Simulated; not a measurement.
## YCoNiP₂: reading a single point

```yaml
crystal:
  lattice:
    - [0.00845, 3.86723, -0.00615]
    - [3.85060, 0.00845, 0.01008]
    - [1.91733, 1.94528, -4.65937]
  atoms:
    - { symbol: P, position: [0.41794, 0.42051, 0.19804] }
    - { symbol: P, position: [0.61316, 0.62877, 0.72791] }
    - { symbol: Co, position: [0.75354, 0.23568, 0.48814] }
    - { symbol: Ni, position: [0.24311, 0.66615, 0.53089] }
    - { symbol: Y, position: [0.94685, 0.04111, 0.99598] }
```

Single point with r2SCAN, no spin polarisation. Cutoff 500 eV, PAW datasets, 5×5×4 (shifted by 0, 0.5, 0.5 steps) k mesh, fermi-dirac filling (width 0.1 eV).

Forces: The largest is on P1: 2.73 eV/Å, components (-0.32, -1.58, -2.20). It makes 139° with the line to a nearest neighbour, P2 at 2.20 Å, pointing away from it.
At the Fermi level: It is a metal, with about 3.2 states/eV a cell as the mean within 0.25 eV of the Fermi level, mostly Co d (46 %), Ni d (21 %) and P p (14 %).
Stress: The pressure is 5.2 GPa (compression positive), so with the atoms held at these fractions the cell would first expand; the forces are large, so a full relaxation may end otherwise. The principal stresses 2.2, 4.7, 8.8 GPa differ, so its shape would change too.

Origin: a cell with a point defect, so it need not be a known compound. Caveats: no spin polarisation, so a magnetic state may lie lower; the k mesh is coarse if the cell is a metal; atoms or cell far from equilibrium.

Run time: the run behind this (5 atoms in its input) took 6.7 s on 2 threads (processor not recorded). The program was a development build.
